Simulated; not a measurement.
# Relaxing LiTiTe2

All numbers below come from an electronic-structure code, DFT PBE, scalar-relativistic, plane waves, PAW. Cutoff 420 eV, Γ-centred k mesh, Gaussian smearing, no spin polarisation in the final step.

The start puts LiTiTe2 on the sites of a reported CaFeO2 cell (P4/mmm, No. 123), with Ti in place of Ca, Li in place of Fe, Te in place of O, at a guessed volume.

```
Li Ti Te
1.0
     4.74825    0.00000    0.00000
     0.00000    4.74825    0.00000
     0.00000    0.00000    4.09357
Li Ti Te
1 1 2
Direct
  0.00000 0.00000 0.00000
  0.50000 0.50000 0.50000
  0.50000 0.00000 0.00000
  0.00000 0.50000 0.00000
```

Cell and atoms relax at zero pressure; the relaxation can't lower the symmetry of the start. After a coarse first stage the cell is made exact in the group found at 0.06 Å.

Formation energies are uncorrected and refer to the elements' standard structures at the same level.

(1) What does it relax into?

(2) What are its volume, energy, density and gap?

## Answers

(1) It keeps P4/mmm (No. 123), but not the shape of the type it started on. Conventional cell: a = 5.255 Å, c = 3.380 Å. Li has 4 Te at 2.63 Å; around Ti lie 8 Te at 3.12 Å and 2 Ti at 3.38 Å; around Te lie 2 Li at 2.63 Å (next Ti at 3.12 Å).

Space group P4/mmm (No. 123). a = 5.255 Å, b = 5.255 Å, c = 3.380 Å, α = 90.00°, β = 90.00°, γ = 90.00°
| atom | site | symmetry | x | y | z |
| --- | --- | --- | --- | --- | --- |
| Li | 1a | 4/mmm | 0.0000 | 0.0000 | 0.0000 |
| Ti | 1d | 4/mmm | 0.5000 | 0.5000 | 0.5000 |
| Te | 2f | mmm. | 0.5000 | 0.0000 | 0.0000 |

(2) The volume per atom is 23.33 Å³ and the density is 5.52 g/cm³. The energy over the elements is -0.26 eV/atom and the gap on the 10×10×14 mesh is 0 eV (a metal).

The final run used a 10×10×14 mesh on its 4-atom cell and 0.10 eV smearing. For metals, differences of a few meV/atom aren't resolved. Spin–orbit coupling is left out. Symmetry constrained the relaxation, so the result can be a saddle point. The steps took of the order of 4 core-minutes in all.